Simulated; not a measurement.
# YbFe2Si2 (element-swapped structure): how the settings move a single-point run

Question: which choices in the input matter for YbFe2Si2 (element-swapped structure)?

Method: reference: DFT r2SCAN, plane waves, PAW, scalar-relativistic, no spin polarisation.

## 1. The structure to begin with

It takes space group I4/mmm (No. 139, tetragonal). The conventional cell has a = 3.950 Å, b = 3.950 Å, c = 9.517 Å, α = 90.00°, β = 90.00°, γ = 90.00°. Fe (site symmetry -4m2) has 4 Si at 2.31 Å as nearest neighbours. Yb (site symmetry 4/mmm) has 8 Si at 3.04 Å and 8 Fe at 3.09 Å as nearest neighbours. Around Si (site symmetry 4mm) lie 4 Fe at 2.31 Å and 1 Si at 2.38 Å and 4 Yb at 3.04 Å.

Structure file:

```cif
data_structure
_symmetry_space_group_name_H-M 'I4/mmm'
_symmetry_Int_Tables_number 139
_cell_length_a 3.9500
_cell_length_b 3.9500
_cell_length_c 9.5168
_cell_angle_alpha 90.000
_cell_angle_beta 90.000
_cell_angle_gamma 90.000
_cell_volume 148.49
loop_
_atom_site_label
_atom_site_type_symbol
_atom_site_symmetry_multiplicity
_atom_site_Wyckoff_symbol
_atom_site_fract_x
_atom_site_fract_y
_atom_site_fract_z
_atom_site_occupancy
Fe1 Fe 4 d 0.50000 0.00000 0.75000 1
Yb1 Yb 2 a 0.00000 0.00000 0.00000 1
Si1 Si 4 e 0.50000 0.50000 0.87500 1
```

## 2. Reference

Input file input.yaml:

```yaml
crystal:
  lattice:
    - [0.0, 3.95002628, 0.0]
    - [3.95002628, 0.0, 0.0]
    - [1.97501314, 1.97501314, -4.758381]
  atoms:
    - { symbol: Fe, position: [0.75, 0.25, 0.5] }
    - { symbol: Fe, position: [0.25, 0.75, 0.5] }
    - { symbol: Yb, position: [0.0, 0.0, 0.0] }
    - { symbol: Si, position: [0.375, 0.375, 0.25] }
    - { symbol: Si, position: [0.625, 0.625, 0.75] }
  symmetry: { tolerance: 0.0003 }
kpoints:
  mp_grid: { grid: [5, 5, 5], shift: [0, 0, 0] }
magnetization:
  spin_polarized: false
scf:
  occupations: { method: fermi_dirac, width: 0.0467 }
hamiltonian:
  pseudopotentials: { kind: paw }
  xc: r2scan
basis:
  ecutwfc: 500
output:
  forces: true
  stress: true
  eigenvalues: true
  write_density: true
  write_potential: true
  elf: true
  volumetric_format: npy
```

The run is started by

```bash
dft run input.yaml --threads 1 --pin off --max-ram 2560MiB --backend cpu --events-out ev --progress --plain --runs-dir out
```

Log, shortened:

```text
Warning: RAYON_NUM_THREADS=1 ignored (pool sized by the plan → 1); use --threads N
[...]
Pseudopotentials: kind: paw
Pseudopotential: Fe, paw, valence charge 16, recommended cutoff 500 eV (meta_gga), Fe.paw
Pseudopotential: Yb, paw, valence charge 24, recommended cutoff 500 eV (meta_gga), Yb.paw
Pseudopotential: Si, paw, valence charge 4, recommended cutoff 500 eV (meta_gga), Si.paw
Functional definition: r2SCAN
[...]
Crystal: 5 atoms, lattice volume = 74.244 Å³
Basis set: ecut = 500 eV, 1889 PW (Γ), exchange–correlation on 120×120×180 points (64 copies of the dense FFT grid, shifted against one another)
Bands: 39, of which v1, the nominal top of the filled ones, is band 32 counted from 1 (31 counted from 0)
Symmetry: 16 space group operations
Space group: I4/mmm (ITA 139), of the structure as read, at distance tolerance 1.3e-3 Å
k-points: 18 of 125
[...]
SCF iter   1: F=—  HF=-24057.451266 eV  |F-HF|=—  |Δ(HF+E_count)|=         —  Δρ=4.31e-2  dr2=1.30e0  dr2_τ=1.20e-1  ethr=1.77e-3  ⟨swp⟩=6.6  Hψ=3400  notcnv=0  defer=1
[...]
SCF iter  19: F=-24057.494779 eV  HF=-24057.494779 eV  |F-HF|=6.97e-8  |Δ(HF+E_count)|=   4.24e-8  Δρ=1.11e-5  dr2=9.17e-8  dr2_τ=9.25e-10  ethr=1.56e-10  ⟨swp⟩=13.6  Hψ=6402  notcnv=0
[...]
SCF converged after 19 iterations
Free energy (F): -24057.494779 eV
[...]
E sigma→0 (E₀):  -24057.467790 eV
Entropy (-TS):   -0.053978 eV (-10.796 meV/atom)
Fermi energy:    14.387525 eV
[...]
--- Forces (eV/Å), atoms counted from 1 ---
  atom   1  Fe     0.00000000     0.00000000    -0.00000000
  atom   2  Fe    -0.00000000     0.00000000     0.00000000
  atom   3  Yb     0.00000000    -0.00000000     0.00000000
  atom   4  Si     0.00000000     0.00000000    -1.60344525
  atom   5  Si    -0.00000000     0.00000000     1.60344525
[...]
--- Stress (GPa, compression-positive) ---
       -6.315348      -0.000000       0.000000
       -0.000000      -6.315348       0.000000
        0.000000       0.000000      -0.872448
  P = ⅓ Tr σ = -4.5010 GPa (-45.010 kbar)
--- Band table (eV; the first three rows and the last of 18) ---
[...]
```

It took 6.4 s on 1 thread of AMD EPYC 9R45 (Zen 5), shared host; peak memory 0.7 GiB.

## 3. Variant: eigensolver.kind davidson, xc pbe, basis.precision f64

Changes to input.yaml since step 2:

```diff
@@ -18,7 +18,9 @@
   occupations: { method: fermi_dirac, width: 0.0467 }
+  eigensolver: { kind: davidson }
 hamiltonian:
   pseudopotentials: { kind: paw }
-  xc: r2scan
+  xc: pbe
 basis:
   ecutwfc: 500
+  precision: f64
 output:
@@ -27,5 +29 @@
   eigenvalues: true
-  write_density: true
-  write_potential: true
-  elf: true
-  volumetric_format: npy
```

The run is started by

```bash
dft run input.yaml --threads 1 --pin off --max-ram 2560MiB --backend cpu --events-out ev --progress --plain --runs-dir out
```

Log, shortened:

```text
Warning: RAYON_NUM_THREADS=1 ignored (pool sized by the plan → 1); use --threads N
[...]
[... 1 set-up line as earlier in the session ...]
Pseudopotential: Fe, paw, valence charge 16, recommended cutoff 420 eV (normal), Fe.paw
Pseudopotential: Yb, paw, valence charge 24, recommended cutoff 420 eV (normal), Yb.paw
Pseudopotential: Si, paw, valence charge 4, recommended cutoff 420 eV (normal), Si.paw
Functional definition: PBE
[...]
Crystal: 5 atoms, lattice volume = 74.244 Å³
Basis set: ecut = 500 eV, 1889 PW (Γ), exchange–correlation on 60×60×90 points (8 copies of the dense FFT grid, shifted against one another)
Bands: 39, of which v1, the nominal top of the filled ones, is band 32 counted from 1 (31 counted from 0)
[... 2 set-up lines as earlier in the session ...]
k-points: 18 of 125
[...]
SCF iter   1: F=—  HF=-24030.262667 eV  |F-HF|=—  |Δ(HF+E_count)|=         —  Δρ=1.17e-2  dr2=1.09e-1  ethr=1.77e-3  ⟨swp⟩=10.4  Hψ=3430  notcnv=0
[...]
SCF iter  10: F=-24030.263854 eV  HF=-24030.263854 eV  |F-HF|=2.01e-8  |Δ(HF+E_count)|=   1.26e-8  Δρ=3.00e-6  dr2=1.04e-8  ethr=2.37e-10  ⟨swp⟩=2.0  Hψ=1291  notcnv=0
[...]
SCF converged after 10 iterations
Free energy (F): -24030.263854 eV
[...]
E sigma→0 (E₀):  -24030.232310 eV
Entropy (-TS):   -0.063088 eV (-12.618 meV/atom)
Fermi energy:    14.450289 eV
[...]
--- Forces (eV/Å), atoms counted from 1 ---
  atom   1  Fe     0.00000000     0.00000000     0.00000000
  atom   2  Fe    -0.00000000     0.00000000    -0.00000000
  atom   3  Yb    -0.00000000     0.00000000     0.00000000
  atom   4  Si     0.00000000     0.00000000    -1.24795356
  atom   5  Si    -0.00000000     0.00000000     1.24795356
[...]
--- Stress (GPa, compression-positive) ---
       -3.392475      -0.000000       0.000000
       -0.000000      -3.392475       0.000000
        0.000000       0.000000       2.531250
  P = ⅓ Tr σ = -1.4179 GPa (-14.179 kbar)
--- Band table (eV; the first three rows and the last of 18) ---
[...]
```

Run time: 2.5 s. Hardware: 1 thread of AMD EPYC 9R45 (Zen 5), shared host; peak memory 0.54 GiB.

Total energies don't compare across a change of functional; the pressure goes from -4.5 to -1.4 GPa and the largest force goes from 1.60 to 1.25 eV/Å. At this fixed cell a higher pressure means that this functional prefers a larger volume than the reference.

## 4. Changing settings: occupations.width 0.01

Changes to input.yaml since step 2:

```diff
@@ -17,3 +17,3 @@
 scf:
-  occupations: { method: fermi_dirac, width: 0.0467 }
+  occupations: { method: fermi_dirac, width: 0.01 }
 hamiltonian:
@@ -27,5 +27 @@
   eigenvalues: true
-  write_density: true
-  write_potential: true
-  elf: true
-  volumetric_format: npy
```

The run is started by

```bash
dft run input.yaml --threads 1 --pin off --max-ram 2560MiB --backend cpu --events-out ev --progress --plain --runs-dir out
```

Log, shortened:

```text
Warning: RAYON_NUM_THREADS=1 ignored (pool sized by the plan → 1); use --threads N
[...]
[... 5 set-up lines as earlier in the session ...]
[...]
Crystal: 5 atoms, lattice volume = 74.244 Å³
Basis set: ecut = 500 eV, 1889 PW (Γ), exchange–correlation on 120×120×180 points (64 copies of the dense FFT grid, shifted against one another)
Bands: 39, of which v1, the nominal top of the filled ones, is band 32 counted from 1 (31 counted from 0)
[... 2 set-up lines as earlier in the session ...]
k-points: 18 of 125
[...]
SCF iter   1: F=—  HF=-24057.435255 eV  |F-HF|=—  |Δ(HF+E_count)|=         —  Δρ=4.32e-2  dr2=1.29e0  dr2_τ=1.21e-1  ethr=1.77e-3  ⟨swp⟩=6.3  Hψ=3436  notcnv=0
[...]
SCF iter  22: F=-24057.471845 eV  HF=-24057.471845 eV  |F-HF|=1.90e-9  |Δ(HF+E_count)|=   5.04e-9  Δρ=1.65e-6  dr2=2.38e-9  dr2_τ=5.27e-11  ethr=1.56e-10  ⟨swp⟩=11.1  Hψ=3535  notcnv=0
[...]
SCF converged after 22 iterations
Free energy (F): -24057.471845 eV
[...]
E sigma→0 (E₀):  -24057.471059 eV
Entropy (-TS):   -0.001572 eV (-0.314 meV/atom)
Fermi energy:    14.379326 eV
[...]
--- Forces (eV/Å), atoms counted from 1 ---
  atom   1  Fe     0.00000000     0.00000000    -0.00000000
  atom   2  Fe    -0.00000000     0.00000000     0.00000000
  atom   3  Yb     0.00000000     0.00000000     0.00000000
  atom   4  Si     0.00000000     0.00000000    -1.62145980
  atom   5  Si    -0.00000000     0.00000000     1.62145980
[...]
--- Stress (GPa, compression-positive) ---
       -6.269135      -0.000000       0.000000
       -0.000000      -6.269135      -0.000000
        0.000000      -0.000000      -1.054875
  P = ⅓ Tr σ = -4.5310 GPa (-45.310 kbar)
--- Band table (eV; the first three rows and the last of 18) ---
[...]
```

It took 5.7 s on 1 thread of AMD EPYC 9R45 (Zen 5), shared host; peak memory 0.71 GiB.

Changing the smearing moves the energy by -0.7 meV/atom (σ→0 values).

## 5. Variant: mp_grid.shift [0.5, 0.5, 0.5]

Changes to input.yaml since step 2:

```diff
@@ -13,3 +13,3 @@
 kpoints:
-  mp_grid: { grid: [5, 5, 5], shift: [0, 0, 0] }
+  mp_grid: { grid: [5, 5, 5], shift: [0.5, 0.5, 0.5] }
 magnetization:
@@ -27,5 +27 @@
   eigenvalues: true
-  write_density: true
-  write_potential: true
-  elf: true
-  volumetric_format: npy
```

The run is started by

```bash
dft run input.yaml --threads 1 --pin off --max-ram 2560MiB --backend cpu --events-out ev --progress --plain --runs-dir out
```

Log, shortened:

```text
Warning: crystal.symmetry: narrowed to the stabiliser of the k-point mesh — unitary ops 16 → 8; excluded 8 operations that carry a point of the 5×5×5 mesh (shift [0.5, 0.5, 0.5]) off the mesh (the run samples exactly the mesh kpoints.mp_grid names, as under crystal.symmetry.detect: false, [...]
Warning: RAYON_NUM_THREADS=1 ignored (pool sized by the plan → 1); use --threads N
[...]
[... 5 set-up lines as earlier in the session ...]
[...]
Crystal: 5 atoms, lattice volume = 74.244 Å³
Basis set: ecut = 500 eV, 1889 PW (Γ), exchange–correlation on 120×120×180 points (64 copies of the dense FFT grid, shifted against one another)
Bands: 39, of which v1, the nominal top of the filled ones, is band 32 counted from 1 (31 counted from 0)
Symmetry: 8 space group operations
k-points: 27 of 125
[...]
SCF iter   1: F=—  HF=-24057.455158 eV  |F-HF|=—  |Δ(HF+E_count)|=         —  Δρ=4.32e-2  dr2=1.33e0  dr2_τ=1.18e-1  ethr=1.77e-3  ⟨swp⟩=6.8  Hψ=5063  notcnv=0  defer=2
[...]
SCF iter  20: F=-24057.495115 eV  HF=-24057.495115 eV  |F-HF|=5.65e-8  |Δ(HF+E_count)|=   7.63e-9  Δρ=8.36e-6  dr2=5.43e-8  dr2_τ=1.69e-10  ethr=1.56e-10  ⟨swp⟩=10.1  Hψ=5394  notcnv=0
[...]
SCF converged after 20 iterations
Free energy (F): -24057.495115 eV
[...]
E sigma→0 (E₀):  -24057.465429 eV
Entropy (-TS):   -0.059372 eV (-11.874 meV/atom)
Fermi energy:    14.382463 eV
[...]
--- Forces (eV/Å), atoms counted from 1 ---
  atom   1  Fe    -0.00000000     0.00000000    -0.00000000
  atom   2  Fe     0.00000000     0.00000000     0.00000000
  atom   3  Yb     0.00000000     0.00000000     0.00000000
  atom   4  Si     0.00000000     0.00000000    -1.55266716
  atom   5  Si    -0.00000000     0.00000000     1.55266716
[...]
--- Stress (GPa, compression-positive) ---
       -6.380099       0.008414       0.000000
        0.008414      -6.380099      -0.000000
        0.000000      -0.000000      -0.739393
  P = ⅓ Tr σ = -4.4999 GPa (-44.999 kbar)
--- Band table (eV; the first three rows and the last of 27) ---
[...]
```

Run time: 7.5 s. Hardware: 1 thread of AMD EPYC 9R45 (Zen 5), shared host; peak memory 0.73 GiB.

Changing the k-point mesh moves the energy by -0.1 meV/atom, and the largest force goes from 1.60 to 1.55 eV/Å. The energy is not variational in the mesh, so the sign tells nothing.

## 6. Changing settings: symmetry.detect false, mp_grid.grid [2, 2, 2], tolerance left out

Changes to input.yaml since step 2:

```diff
@@ -11,5 +11,5 @@
     - { symbol: Si, position: [0.625, 0.625, 0.75] }
-  symmetry: { tolerance: 0.0003 }
+  symmetry: { detect: false }
 kpoints:
-  mp_grid: { grid: [5, 5, 5], shift: [0, 0, 0] }
+  mp_grid: { grid: [2, 2, 2], shift: [0, 0, 0] }
 magnetization:
```

The run is started by

```bash
dft run input.yaml --threads 1 --pin off --max-ram 2560MiB --backend cpu --events-out ev --progress --plain --runs-dir out
```

Log, shortened:

```text
Warning: RAYON_NUM_THREADS=1 ignored (pool sized by the plan → 1); use --threads N
[...]
[... 5 set-up lines as earlier in the session ...]
[...]
Crystal: 5 atoms, lattice volume = 74.244 Å³
Basis set: ecut = 500 eV, 1889 PW (Γ), exchange–correlation on 120×120×180 points (64 copies of the dense FFT grid, shifted against one another)
Bands: 39, of which v1, the nominal top of the filled ones, is band 32 counted from 1 (31 counted from 0)
Symmetry: 1 space group operations
k-points: 8
[...]
SCF iter   1: F=—  HF=-24057.390655 eV  |F-HF|=—  |Δ(HF+E_count)|=         —  Δρ=5.19e-2  dr2=1.93e0  dr2_τ=1.15e-1  ethr=1.77e-3  ⟨swp⟩=6.9  Hψ=1451  notcnv=0
[...]
SCF iter  24: F=-24057.414320 eV  HF=-24057.414320 eV  |F-HF|=1.37e-8  |Δ(HF+E_count)|=  7.20e-10  Δρ=4.85e-6  dr2=1.84e-8  dr2_τ=3.20e-10  ethr=1.56e-10  ⟨swp⟩=8.0  Hψ=2119  notcnv=0
[...]
SCF converged after 24 iterations
Free energy (F): -24057.414320 eV
[...]
E sigma→0 (E₀):  -24057.359018 eV
Entropy (-TS):   -0.110603 eV (-22.121 meV/atom)
Fermi energy:    14.375187 eV
[...]
--- Forces (eV/Å), atoms counted from 1 ---
  atom   1  Fe    -0.00000014    -0.00000010    -0.00000010
  atom   2  Fe    -0.00000009     0.00000019    -0.00000044
  atom   3  Yb    -0.00000005     0.00000000    -0.00000003
  atom   4  Si    -0.00000001     0.00000010    -1.66464687
  atom   5  Si    -0.00000019    -0.00000012     1.66464681
[...]
--- Stress (GPa, compression-positive) ---
       -8.325672      -0.000001       0.000000
       -0.000001      -8.325671      -0.000000
       -0.000000      -0.000000       2.411440
  P = ⅓ Tr σ = -4.7466 GPa (-47.466 kbar)
--- Band table (eV; the first three rows and the last of 8) ---
[...]
```

Run time: 7.6 s. Hardware: 1 thread of AMD EPYC 9R45 (Zen 5), shared host; peak memory 0.66 GiB.

Changing the use of symmetry and k-point mesh moves the energy by +16.1 meV/atom, and the largest force goes from 1.60 to 1.66 eV/Å. Sampling errors of the energy have no fixed sign. Of the settings changed, the mesh is the one that moves energies this far. These settings are too coarse to quote as the system's properties.

## 7. Side by side

| run | ending | energy change | pressure (GPa) | gap (eV) | force (eV/Å) | cycles | time |
| --- | --- | --- | --- | --- | --- | --- | --- |
| reference | converged | 0 | -4.5 | 0.00 | 1.60 | 19 | 6.4 s |
| 1: eigensolver.kind davidson, xc pbe, basis.precision f64 | converged | not comparable | -1.4 | 0.00 | 1.25 | 10 | 2.5 s |
| 2: occupations.width 0.01 | converged | -0.7 meV/atom (σ→0) | -4.5 | 0.00 | 1.62 | 22 | 5.7 s |
| 3: mp_grid.shift [0.5, 0.5, 0.5] | converged | -0.1 meV/atom | -4.5 | 0.00 | 1.55 | 20 | 7.5 s |
| 4: symmetry.detect false, mp_grid.grid [2, 2, 2], tolerance left out | converged | +16.1 meV/atom | -4.7 | 0.00 | 1.66 | 24 | 7.6 s |

Times don't compare one to one where runs were asked for different outputs or read a saved state (see the inputs); cycles may leave out searches for a lower state.

Residual by cycle in the longest SCF loop of each run; runs are numbered as in the table. The quantity is the density residual dr2, in eV.

| cycle | reference | run 1 | run 2 | run 3 | run 4 |
| --- | --- | --- | --- | --- | --- |
| 1 | 1.3 | 0.109 | 1.29 | 1.33 | 1.93 |
| 3 | 1.03 | 3.7e-4 | 1.05 | 1.04 | 1.48 |
| 5 | 1.39 | 1.2e-5 | 0.05 | 0.118 | 1.08 |
| 7 | 2.81 | 1.1e-6 | 2.05 | 0.0165 | 0.86 |
| 9 | 0.429 | 1.5e-7 | 0.439 | 0.162 | 0.191 |
| 11 | 0.0174 | - | 0.0043 | 0.0279 | 0.012 |
| 14 | 6.0e-4 | - | 0.00131 | 3.0e-4 | 6.4e-5 |
| 16 | 8.8e-5 | - | 5.1e-4 | 5.3e-5 | 4.7e-4 |
| 18 | 1.3e-6 | - | 5.5e-6 | 3.4e-6 | 1.9e-5 |
| 20 | - | - | 6.1e-7 | 5.4e-8 | 1.3e-7 |
| 22 | - | - | 2.4e-9 | - | 5.1e-7 |
| 24 | - | - | - | - | 1.8e-8 |

The reference has no spin polarisation; with Fe and Yb present, a magnetic state may lie lower.

The reference is no final answer either: its f shells have neither a U nor exact exchange and are poorly placed; the cell is far from equilibrium (-5 GPa, forces up to 1.6 eV/Å), so its values aren't those of the relaxed material; the structure is made up and not relaxed.
